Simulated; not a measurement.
Structure: AsSb as a buckled honeycomb monolayer, at its r2SCAN minimum. The sheet's in-plane cell has a = 3.838 Å, b = 3.838 Å (γ = 120.0°), and its outermost atoms lie 1.49 Å apart along the normal. As is surrounded by 3 Sb at 2.67 Å; Sb is surrounded by 3 As at 2.67 Å.

```yaml
crystal:
  lattice:
    - [3.83844, 0.00000, 0.00000]
    - [-1.91922, 3.32418, 0.00000]
    - [0.00000, 0.00000, 26.62259]
  atoms:
    - { symbol: As, position: [0.33333, 0.66667, 0.31786] }
    - { symbol: Sb, position: [0.66667, 0.33333, 0.37371] }
```
Two periodic directions, a and b.

The questions ask for values computed with an electronic-structure code on this geometry. Note: simulated data, non-magnetic, for a generated structure that need not be the stable one.

Given (12×12×1 mesh): The PBE gap is indirect, 1.54 eV (Γ to Γ–M (0.67 of the way from Γ)), below the direct gap of 1.82 eV at Γ.

Problem. Estimate the gap with LDA on 12×12×1.

Solution. The LDA gap is indirect, 1.45 eV (Γ to Γ–M (0.64 of the way from Γ)), below the direct gap of 1.69 eV at Γ. The gap differs by -0.09 eV from PBE's.

Problem. What does r2SCAN give for the gap (12×12×1 mesh)?

Solution. r2SCAN gives an indirect gap of 1.83 eV, from Γ to Γ–M (0.64 of the way from Γ); the least direct gap is 2.26 eV at Γ. The gap differs by +0.29 eV from PBE's.

Problem. What does HSE06+SOC give for the gap (6×6×1 mesh)?

Solution. HSE06+SOC gives an indirect gap of 1.87 eV, from Γ to Γ–M (0.64 of the way from Γ); the least direct gap is 2.31 eV at Γ. Spin-orbit coupling itself accounts for -0.23 eV. The gap differs by +0.33 eV from PBE's.

Problem. Estimate the gap with r2SCAN0 on 6×6×1.

Solution. r2SCAN0 gives an indirect gap of 2.90 eV, from Γ to Γ–M (0.64 of the way from Γ); the least direct gap is 3.39 eV at Γ. The gap differs by +1.36 eV from PBE's.

Problem. Order these levels by the gap that they give, smallest first.
A. PBE
B. PBE0
C. LDA
D. r2SCAN0
E. HSE06
F. r2SCAN

Solution. C (1.45 eV), A (1.54 eV), F (1.83 eV), E (2.10 eV), B (2.74 eV), D (2.90 eV).

Only the levels marked +SOC include spin-orbit coupling.

Where an edge lies off the special points, it is a point of the mesh or the k point where a search put PBE's edge or least direct gap, reused for the other functionals, whose own edges may lie a little apart.

The meshes of the hybrids are coarse, so their gaps aren't converged to the digits shown.

Set aside, since their points miss a band edge that the other levels read or their mesh is too coarse: LC-ωPBE.

Cost: 9 timed runs behind this (inputs of 2 atoms) took 5.9 to 49 s of wall time each (median 17 s), on 2 threads of AMD EPYC 7R13 (Zen 3), plus one NVIDIA H100 GPU for 6 of the runs. For example: LDA single point, 5.9 s on 2 threads; PBE relaxation, 8 s on one NVIDIA H100 GPU, with 2 threads; PBE band structure, 8.1 s on 2 threads; r2SCAN single point, 17 s on 2 threads; r2SCAN0 single point, 48 s on one NVIDIA H100 GPU, with 2 threads; PBE0 single point, 49 s on one NVIDIA H100 GPU, with 2 threads. Each time covers all that its run computed. The hosts were shared, and the program was a development build.
